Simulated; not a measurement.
## EuO (NiAs-type structure)

The computed numbers are results of PBE+U (U_eff = 6 eV on Eu 4f), scalar-relativistic (collinear spin) in a plane-wave PAW code at 420 eV, Γ-centred 10×10×6 mesh, 0.05 eV Gaussian smearing; PAW files: the program's generated set soft_2.

Space group P6_3/mmc (No. 194). a = 3.585 Å, b = 3.585 Å, c = 6.321 Å, α = 90.00°, β = 90.00°, γ = 120.00°
```csv
atom,site,symmetry,x,y,z
Eu,2a,-3m.,0.0000,0.0000,0.0000
O,2c,-6m2,0.3333,0.6667,0.2500
```

The start was a prototype's sites filled with these elements. The Crystallography Open Database lists the compound in space group Fm-3m (rock salt), so this is a trial structure.

Cell and atoms are those of this level's equilibrium.

The run used a cell of 4 atoms; the mesh refers to it.

```json
{
  "Volume": "17.59 Å³/atom",
  "Band gap": "0.76 eV",
  "Smallest direct gap": "0.76 eV (over both spins)",
  "Magnetic state": "ferromagnetic",
  "Site spin moments": "Eu 6.78; O -0.07 μB",
  "Spin moment of the cell": "14.00 μB",
  "Bader charges": "Eu 1.42; O -1.42 e",
  "f electrons (orthogonalised atomic orbitals)": "Eu 6.99",
  "Bulk modulus (Birch–Murnaghan)": "84 GPa",
  "Pressure derivative B0′": "4.4"
}
```

Formal charges Eu²⁺, O²⁻ leave Eu²⁺ with an open 4f⁷ shell. A part-filled shell gives a gap only if something splits it: here on each such atom exchange fills one spin channel and leaves the other empty, so the half-filled shell acts almost as a closed one, and the gap is 0.76 eV.

Bader charges against formal ones: Eu +1.42 (+2), O −1.42 (−2). The cations give up 71 % of the formal charge; Bader charges stay under formal ones because the anions' density reaches into the cations' basins.

These numbers lack spin–orbit coupling. The run wasn't fully tested for a lower electronic state. Site moments are of spin, integrated over atomic spheres. The moments were started parallel, and the real magnetic order may be another.

Timing: 8 of the runs behind this (inputs of 4 atoms) took 38 to 47 s of wall time each (median 42 s), on 2 threads of Arm Neoverse V2. Launch command: `dft run input.yaml --threads 2 --pin off --max-ram 2662MiB --backend cpu --events-out ev --progress --plain --runs-dir out`. The hosts were shared, and the program was a development build.
